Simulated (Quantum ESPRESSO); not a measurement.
# silicene, 2 layers, AB stacking, stepped through the field along the normal, part 2 of 4

Aim: how the results for silicene, 2 layers, AB stacking change with the field along the normal.

Quantum ESPRESSO 7.5; plane-wave DFT, PBE, GBRV ultrasoft pseudopotentials.

So far. Step 2 (Relaxing cell and ions of the reference):  The last row is no step: it is a fresh SCF in the final cell with a new plane-wave basis, +0 meV from the row before.

### Step 3. SCF with pw.x, 0 V/Å

The self-consistent run of this member.

Level of this step: plane-wave DFT, PBE, GBRV ultrasoft pseudopotentials (Quantum ESPRESSO 7.5).

The input, m0.scf.in:

```
&control
  prefix = 'm0.scf'
  outdir = './out'
  pseudo_dir = './pseudo'
  calculation = 'scf'
  tprnfor = .true.
  tefield = .true.
  dipfield = .true.
/
&system
  ibrav = 0
  nat = 4
  ntyp = 1
  ecutwfc = 40
  ecutrho = 200
  occupations = 'smearing'
  smearing = 'fd'
  degauss = 0.002
  edir = 3
  emaxpos = 0.97
  eopreg = 0.04
  eamp = 0.0
  nbnd = 14
/
&electrons
  conv_thr = 1e-09
  mixing_beta = 0.4
  electron_maxstep = 120
  mixing_mode = 'plain'
/
ATOMIC_SPECIES
  Si  28.0850  si_pbe_v1.uspp.F.UPF
CELL_PARAMETERS angstrom
  3.81993115200000 0.00000000000000 0.00000000000000
  -1.90996557600000 3.30815741800000 0.00000000000000
  0.00000000000000 0.00000000000000 21.10000000000000
ATOMIC_POSITIONS crystal
  Si  0.666666666700 0.333333333300 0.407414927500
  Si  0.333333333300 0.666666666700 0.435077801800
  Si  0.000000000000 0.000000000000 0.564922198200
  Si  0.666666666700 0.333333333300 0.592585072500
K_POINTS automatic
  6 6 1 0 0 0
```

Started as:

```bash
> OMP_NUM_THREADS=1 mpirun -n 4 pw.x -nk 2 -in m0.scf.in > m0.scf.out
```

The log of the run:

```text
[banner, memory and clock lines left out]
Program PWSCF v.7.5 starts
[citation notice left out]

[...]
bravais-lattice index     =            0
     lattice parameter (alat)  =       7.2186  a.u.
     unit-cell volume          =    1799.3712 (a.u.)^3
     number of atoms/cell      =            4
     number of atomic types    =            1
     number of electrons       =        16.00
     number of Kohn-Sham states=           14
     kinetic-energy cutoff     =      40.0000  Ry
     charge density cutoff     =     200.0000  Ry
     scf convergence threshold =      1.0E-09
     mixing beta               =       0.4000
     number of iterations used =            8  plain     mixing
     Exchange-correlation= SLA  PW   PBE  PBE
                           (   1   4   3   4   0   0   0)

[...]
PseudoPot. # 1 for Si read from file:
     ./pseudo/si_pbe_v1.uspp.F.UPF
     Pseudo is Ultrasoft + core correction, Zval =  4.0
     Generated by new atomic code, or converted to UPF format
     Using radial grid of  899 points,  6 beta functions with:
                l(1) =   0
                l(2) =   0
                l(3) =   1
                l(4) =   1
                l(5) =   2
                l(6) =   2
     Q(r) pseudized with  8 coefficients,  rinner =    0.900   0.900   0.900
                                                       0.900   0.900

     atomic species   valence    mass     pseudopotential
     Si                4.00    28.08500     Si( 1.00)

     No symmetry found

[...]
number of k points=    20  Fermi-Dirac smearing, width (Ry)=  0.0020
[...]
Dense  grid:    85907 G-vectors     FFT dimensions: (  36,  36, 180)

     Smooth grid:    61619 G-vectors     FFT dimensions: (  30,  30, 162)

     Initial potential from superposition of free atoms

     starting charge      15.9973, renormalised to      16.0000

     negative rho (up, down):  7.598E-04 0.000E+00

     Adding external electric field

     Computed dipole along edir(3) :
        Dipole               -0.0000 Ry au,         -0.0000 Debye
        Dipole field         -0.0000 Ry au,

        Potential amp.        0.0000 Ry
        Total length         38.2783 bohr

     Starting wfcs are   16 randomized atomic wfcs

     per-process dynamical memory:    37.8 Mb

     Self-consistent Calculation

     iteration #  1     ecut=    40.00 Ry     beta= 0.40
     Davidson diagonalization with overlap
     ethr =  1.00E-02,  avg # of iterations =  5.2

     Threshold (ethr) on eigenvalues was too large:
     Diagonalizing with lowered threshold

     Davidson diagonalization with overlap
     ethr =  8.11E-04,  avg # of iterations =  1.1

     negative rho (up, down):  8.425E-04 0.000E+00

     Adding external electric field

     Computed dipole along edir(3) :
        Dipole                0.0001 Ry au,          0.0003 Debye
        Dipole field          0.0000 Ry au,

        Potential amp.       -0.0001 Ry
        Total length         38.2783 bohr

     total energy              =     -38.18950904 Ry
     estimated scf accuracy    <       0.13846516 Ry

     iteration #  2     ecut=    40.00 Ry     beta= 0.40
[...]
negative rho (up, down):  8.985E-04 0.000E+00

[...]
Dipole               -0.0009 Ry au,         -0.0022 Debye
[...]
total energy              =     -38.18798256 Ry
     estimated scf accuracy    <       0.04080283 Ry

     iteration #  3     ecut=    40.00 Ry     beta= 0.40
[...]
negative rho (up, down):  9.449E-04 0.000E+00

[...]
Dipole                0.0040 Ry au,          0.0102 Debye
[...]
total energy              =     -38.19080111 Ry
     estimated scf accuracy    <       0.01835939 Ry

     iteration #  4     ecut=    40.00 Ry     beta= 0.40
[...]
negative rho (up, down):  9.511E-04 0.000E+00

[...]
Dipole               -0.0409 Ry au,         -0.1041 Debye
[...]
total energy              =     -38.19291523 Ry
     estimated scf accuracy    <       0.00078921 Ry

     iteration #  5     ecut=    40.00 Ry     beta= 0.40
[...]
negative rho (up, down):  9.558E-04 0.000E+00

[...]
Dipole                0.0003 Ry au,          0.0007 Debye
[...]
total energy              =     -38.19253916 Ry
     estimated scf accuracy    <       0.01074242 Ry

     iteration #  6     ecut=    40.00 Ry     beta= 0.40
[...]
negative rho (up, down):  9.608E-04 0.000E+00

[...]
Dipole                0.0001 Ry au,          0.0004 Debye
[...]
total energy              =     -38.19312418 Ry
     estimated scf accuracy    <       0.00003980 Ry

     iteration #  7     ecut=    40.00 Ry     beta= 0.40
[...]
negative rho (up, down):  9.630E-04 0.000E+00

[...]
Dipole               -0.0001 Ry au,         -0.0001 Debye
[...]
total energy              =     -38.19313287 Ry
     estimated scf accuracy    <       0.00000212 Ry

     iteration #  8     ecut=    40.00 Ry     beta= 0.40
[...]
negative rho (up, down):  9.640E-04 0.000E+00

[...]
Dipole                0.0000 Ry au,          0.0000 Debye
[...]
total energy              =     -38.19313430 Ry
     estimated scf accuracy    <       0.00000019 Ry

     iteration #  9     ecut=    40.00 Ry     beta= 0.40
[...]
negative rho (up, down):  9.645E-04 0.000E+00

[...]
Dipole                0.0000 Ry au,          0.0001 Debye
[...]
total energy              =     -38.19313434 Ry
     estimated scf accuracy    <       0.00000004 Ry

     iteration # 10     ecut=    40.00 Ry     beta= 0.40
[...]
negative rho (up, down):  9.647E-04 0.000E+00

[...]
Dipole                0.0000 Ry au,          0.0000 Debye
[...]
total energy              =     -38.19313434 Ry
     estimated scf accuracy    <       0.00000001 Ry

     iteration # 11     ecut=    40.00 Ry     beta= 0.40
[...]
negative rho (up, down):  9.652E-04 0.000E+00

[...]
Dipole               -0.0000 Ry au,         -0.0001 Debye
[...]
End of self-consistent calculation

          k = 0.0000 0.0000 0.0000 (  7707 PWs)   bands (ev):

   -12.7792 -12.0867  -5.7666  -3.3186  -2.3629  -2.3629  -2.2405  -2.2405
     0.7636   0.9241   1.1650   1.5245   1.5245   2.1129

          k = 0.0000 0.1925 0.0000 (  7703 PWs)   bands (ev):

   -12.4407 -11.7594  -5.5148  -4.3750  -4.0919  -2.9902  -2.8659  -2.6259
     0.5021   0.9178   1.3951   2.4432   2.5920   3.0438

[...]
the Fermi energy is    -1.5911 ev

!    total energy              =     -38.19313433 Ry
     estimated scf accuracy    <          1.0E-09 Ry
     smearing contrib. (-TS)   =      -0.00034156 Ry
     internal energy E=F+TS    =     -38.19279278 Ry

     The total energy is F=E-TS. E is the sum of the following terms:
     one-electron contribution =    -227.45568765 Ry
     hartree contribution      =     116.57835617 Ry
     xc contribution           =     -16.98841796 Ry
     ewald contribution        =      89.67295667 Ry
     electric field correction =       0.00000000 Ry

     convergence has been achieved in  11 iterations

     negative rho (up, down):  9.652E-04 0.000E+00

     Forces acting on atoms (cartesian axes, Ry/au):

     atom    1 type  1   force =    -0.00000005    0.00000001   -0.00248425
     atom    2 type  1   force =     0.00000001   -0.00000000   -0.00409918
     atom    3 type  1   force =     0.00000004    0.00000000    0.00409961
     atom    4 type  1   force =     0.00000001   -0.00000001    0.00248382

     Total force =     0.006779     Total SCF correction =     0.000039

[...]
```

The job ended after 31 s (4 MPI ranks of Arm Neoverse N1, shared host; peak memory 0.53 GiB; 2.1 min of CPU time).

Numbers from this step:

| Property | Result |
| --- | --- |
| free energy | -519.6441 eV |
| energy at zero smearing | -519.6417 eV |
| Fermi energy | -1.591 eV |
| dipole along the normal | -2.08e-5 e·Å |
| valence top, on the run's zero | -1.592 eV |
| conduction bottom, on the run's zero | -1.592 eV |
| gap by band count | 6.10e-6 eV |

By band count these two levels touch or overlap: there is no gap, and they are no band edges.

### Step 4. Electrostatic potential, 0 V/Å

plot_num = 11 writes the bare and Hartree potential, from which vacuum levels or, in a crystal, the mean potential are read.

The input, m0.pot.in:

```
&inputpp
  prefix = 'm0.scf'
  outdir = './out'
  filplot = 'm0.pot.dat'
  plot_num = 11
/
```

Started as:

```bash
> OMP_NUM_THREADS=1 mpirun -n 4 pp.x -in m0.pot.in > m0.pot.out
```

The log of the run:

```text
[banner, memory and clock lines left out]
Program POST-PROC v.7.5 starts

          URL

     ./out/m0.scf.save/

     IMPORTANT: XC functional enforced from input :
     Exchange-correlation= PBE
                           (   1   4   3   4   0   0   0)
     Any further DFT definition will be discarded
     Please, verify this is what you really want

     negative rho (up, down):  9.652E-04 0.000E+00

     Adding external electric field

     Computed dipole along edir(3) :
        Dipole               -0.0000 Ry au,         -0.0001 Debye
        Dipole field         -0.0000 Ry au,

        Potential amp.        0.0000 Ry
        Total length         38.2783 bohr

     Calling punch_plot, plot_num =  11

     Adding external electric field

     Computed dipole along edir(3) :
        Dipole               -0.0000 Ry au,         -0.0001 Debye
        Dipole field         -0.0000 Ry au,

        Potential amp.        0.0000 Ry
        Total length         38.2783 bohr

     Writing data to file  m0.pot.dat
     Message from routine chdens:
     namelist plot not found or invalid, exiting
```

The job ended after 1.1 s (4 MPI ranks; peak memory 0.1 GiB; 4.2 s of CPU time).

Numbers from this step:

```
work function of the upper face                                       : 4.886 eV
slope of the potential above                                          : 5.60e-5 eV/Å
upper vacuum line continued to the top atoms, over the Fermi level    : 4.885 eV
work function of the lower face                                       : 4.886 eV
slope of the potential below                                          : -4.51e-5 eV/Å
lower vacuum line continued to the bottom atoms, over the Fermi level : 4.885 eV
```

Electrostatic potential energy of an electron, with the sawtooth; zero at the Fermi level. Potential energy, planar mean against z:

z (Å), potential energy, planar mean (eV) and a bar from the least value:
```
      0.0        4.9 ##############################
      0.5        4.9 ##############################
      1.0        4.9 ##############################
      1.5        4.9 ##############################
      2.0        4.9 ##############################
      2.5        4.9 ##############################
      3.0        4.9 ##############################
      3.5        4.9 ##############################
      4.0        4.9 ##############################
      4.5        4.9 ##############################
      5.0        4.9 ##############################
      5.5        4.9 ##############################
      6.0        4.8 ##############################
      6.5        4.7 ##############################
      7.0        4.3 #############################
      7.5        2.8 ###########################
      8.0       -2.2 ##################
      8.5      -10.2 #####
      9.0      -13.1 
      9.5       -6.8 ##########
     10.0        0.6 #######################
     10.5        3.0 ###########################
     11.0        1.5 ########################
     11.5       -5.1 #############
     12.0      -12.4 #
     12.5      -11.5 ###
     13.0       -3.8 ################
     13.5        2.2 ##########################
     14.0        4.2 #############################
     14.5        4.7 ##############################
     15.0        4.8 ##############################
     15.5        4.9 ##############################
     16.0        4.9 ##############################
     16.5        4.9 ##############################
     17.0        4.9 ##############################
     17.5        4.9 ##############################
     18.0        4.9 ##############################
     18.5        4.9 ##############################
     19.0        4.9 ##############################
     19.5        4.9 ##############################
     20.0        4.9 ##############################
     20.5        4.9 ##############################
```

(Continued in part 3 of 4.)

[Logs are printed without paths, hosts, clocks, repeated set-up lines and the standing remarks that a program may print on its own settings, such as how far it seeks lower states.]

[Hosts, paths, dates, database ids (printed as entryN), source tags and the programs' standing remarks are cut or masked in the printed files.]

[Maps of the electrostatic potential energy from the unnamed code leave out the sawtooth potential of an applied field or a dipole correction, so their vacuum need not be flat; planar profiles and work functions include it.]
